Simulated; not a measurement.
Write the native input for the program that does the following.

```
Task                                : band structure
Functional                          : HSEsol
Potentials or basis                 : built-in PAW
Cutoff                              : 420 eV (not typed: the program's choice for these potentials)
k mesh                              : 4 × 4 × 4
Occupations                         : fermi-dirac, width 0.05 eV
Spin                                : no spin polarisation
Path                                : [["G", "X", "M", "G", "R", "X"], ["M", "R"]]
Points for each segment of the path : 4
```

Crystal: GePd.

```
CELL_PARAMETERS angstrom
3.17167 0.00000 0.00000
0.00000 3.17167 0.00000
0.00000 0.00000 3.17167
ATOMIC_POSITIONS crystal
Ge 0.00000 0.00000 0.00000
Pd 0.50000 0.50000 0.50000
```

The cell was built by a generator and needn't be a form met in nature.

One way to write it, as run:

input

```
crystal:
  lattice:
    - [3.17167, 0.0, 0.0]
    - [0.0, 3.17167, 0.0]
    - [0.0, 0.0, 3.17167]
  atoms:
    - { symbol: Ge, position: [0.0, 0.0, 0.0] }
    - { symbol: Pd, position: [0.5, 0.5, 0.5] }
hamiltonian:
  xc:
    exchange: hjs_pbesol
    correlation: pbesol
    exx: { coeff: 0.25, omega: 0.207 }
  pseudopotentials: { kind: paw }
kpoints:
  mp_grid: { grid: [4, 4, 4] }
  band_path:
    path:
      - [[0.0, 0.0, 0.0], [0.0, 0.5, 0.0], [0.5, 0.5, 0.0], [0.0, 0.0, 0.0], [0.5, 0.5, 0.5], [0.0, 0.5, 0.0]]
      - [[0.5, 0.5, 0.0], [0.5, 0.5, 0.5]]
    npoints: 4
scf:
  occupations: { method: fermi_dirac, width: 0.05 }
  n_extra_bands: 6
output:
  forces: true
  stress: true
  eigenvalues: true
  fatbands: false
  write_density: true
  write_potential: true
  elf: true
  volumetric_format: npy
```

It gave:

The pressure is -11.4 GPa. The band gap on the k mesh is none (metal or under the smearing width).

Caveat: the k mesh is coarse (spacing up to 0.50 Å⁻¹), so the values aren't converged, least of all with exact exchange; the PAW data sets come from PBE, with cores solved anew for the run's functional, which leaves a small shift of forces and pressure; the thresholds are loose for stress.

Wall time 58 s on 1 × NVIDIA H100 80GB HBM3 with 2 threads of AMD EPYC 7R13 Processor (Zen 3), on a shared host, peak memory 1.5 GiB.
